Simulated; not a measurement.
## O started at a second open point in corundum Al2O3, 121 atoms, charge −2

All numbers come from an electronic-structure code (PAW, plane waves, no spin–orbit coupling) at the single k point (¼, ¼, ¼) without its symmetry partners. The atoms were relaxed with PBEsol in a fixed cell; other functionals are single points on those atoms unless said otherwise. The valence top and gap of the host come from its small cell on a dense mesh, with the band extrema sought between the mesh points, lined up by the mean potential, PBEsol gap 6.03 eV, HSE06 gap 7.99 eV. The charge correction uses an assumed dielectric constant of 10.

Cell: a = 9.548 Å, b = 9.548 Å, c = 13.014 Å, α = 90.00°, β = 90.00°, γ = 120.00°.

Nearest atoms after relaxation, from the placed atom (for vacancies from the middle of the vacant sites): Al at 1.87 Å, Al at 1.87 Å, Al at 1.91 Å, Al at 1.97 Å, O at 2.16 Å, O at 2.19 Å, O at 2.28 Å, O at 2.44 Å.

Chemical potentials μ are those of reference phases of the elements at zero temperature by the same functional (the usual solids, diamond for C, grey Sn, and the molecules H2, N2, O2, F2, Cl2, Br2 and S8).

```
functional  E(defect) − E(host) − Σ nμ + q·E_VBM (eV)  monopole (eV)  alignment (eV)  formation energy at E_F = VBM (eV)  moment (μB)             wall time, shared host
    PBEsol                                       9.26           0.77           -0.24                                9.79  0 (no spin)  15 s on NVIDIA GB300 (relaxation)
```

**Question.** Estimate the formation energy and moment that HSE06 gives on these atoms.

**Answer.** 12.52 eV at E_F = VBM (11.99 eV before the monopole term 0.77 eV and the alignment -0.24 eV), moment 0 (no spin).

HSE06 one-electron levels near the gap (the ten most localised at most), from the host's valence top, not corrected for the charge's images:

```tsv
level (eV)	spin	filling	atoms sharing it	element of the atom with most weight
-0.23	both	2.00	47.2	spread
-0.21	both	2.00	55.0	spread
-0.17	both	2.00	49.8	spread
-0.12	both	2.00	23.7	O
-0.08	both	2.00	31.4	O
0.02	both	2.00	19.4	O
0.07	both	2.00	19.3	O
0.82	both	2.00	7.5	O
0.88	both	2.00	7.6	O
1.26	both	2.00	4.9	O
```

All elements are taken at their own reference at once; growth conditions shift these energies, within the limits that competing phases set.

One k point and a cell of this size can leave errors of several tenths of an eV in such numbers.
